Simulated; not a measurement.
GdAlPd: single point with the program

System: GdAlPd (parent space group No. 189, strained and rattled), 9 atoms in the cell.

Input (lattice in Å, positions in fractions of it)
```yaml
crystal:
  lattice:
    - [0.0371, 0.006331, 4.150982]
    - [7.166985, -0.020875, 0.062979]
    - [-3.601571, 6.216814, -0.022182]
  atoms:
    - { symbol: Gd, position: [0.26414, 0.050371, 0.231362], spin: 7.0 }
    - { symbol: Gd, position: [0.273129, 0.470232, 0.05333], spin: 7.0 }
    - { symbol: Gd, position: [0.248697, 0.639267, 0.652742], spin: 7.0 }
    - { symbol: Al, position: [0.758593, 0.820844, 0.415035] }
    - { symbol: Al, position: [0.761578, 0.292052, 0.650296] }
    - { symbol: Al, position: [0.752224, 0.046491, 0.874538] }
    - { symbol: Pd, position: [0.740604, 0.374574, 0.299127] }
    - { symbol: Pd, position: [0.780773, 0.725891, 0.981708] }
    - { symbol: Pd, position: [0.263176, 0.044872, 0.640251] }
kpoints:
  mp_grid: { grid: [3, 2, 2] }
hamiltonian:
  xc: pbe
  pseudopotentials: { kind: paw, source: dft }
scf:
  occupations: { method: fermi_dirac, width: 0.15 }
output:
  forces: true
  stress: true
magnetization:
  spin_polarized: true
```

The calculation used PBE, plane waves, PAW datasets (earlier set, tuned by hand) in a development build.

Output, in brief

| Quantity | Value |
| --- | --- |
| Plane-wave cutoff used | 900 eV |
| Pressure | 0.54 GPa |
| Largest force | 0.594 eV/Å on Gd3 |
| Smearing term TS | 65.4 meV/atom |
| Net moment | 21.53 μB |
| Valence electrons | 141 |
| Irreducible k-points | 8 |

```tsv
atom	Fx (eV/Å)	Fy (eV/Å)	Fz (eV/Å)	moment (μB)
Gd1	0.265	0.016	-0.111	6.95
Gd2	-0.289	0.367	-0.252	6.94
Gd3	-0.070	-0.520	0.278	6.94
Al4	-0.230	-0.308	0.143	0.00
Al5	0.054	-0.165	-0.021	0.00
Al6	0.047	0.261	0.208	0.00
Pd7	0.118	0.255	0.384	0.01
Pd8	-0.122	-0.015	-0.447	0.01
Pd9	0.226	0.109	-0.184	0.03
```
Site moments are counted near each atom and needn't add up to the net moment.

Stress tensor in GPa, compression positive:
```
 0.39  0.02 -0.89
 0.02  0.39 -0.20
-0.89 -0.20  0.85
```

The stress includes the program's correction for the finite plane-wave basis.

The k-mesh is coarse, so these values belong to this mesh and can lie far from the converged ones. With an open f shell the self-consistent state may not be the lowest one.
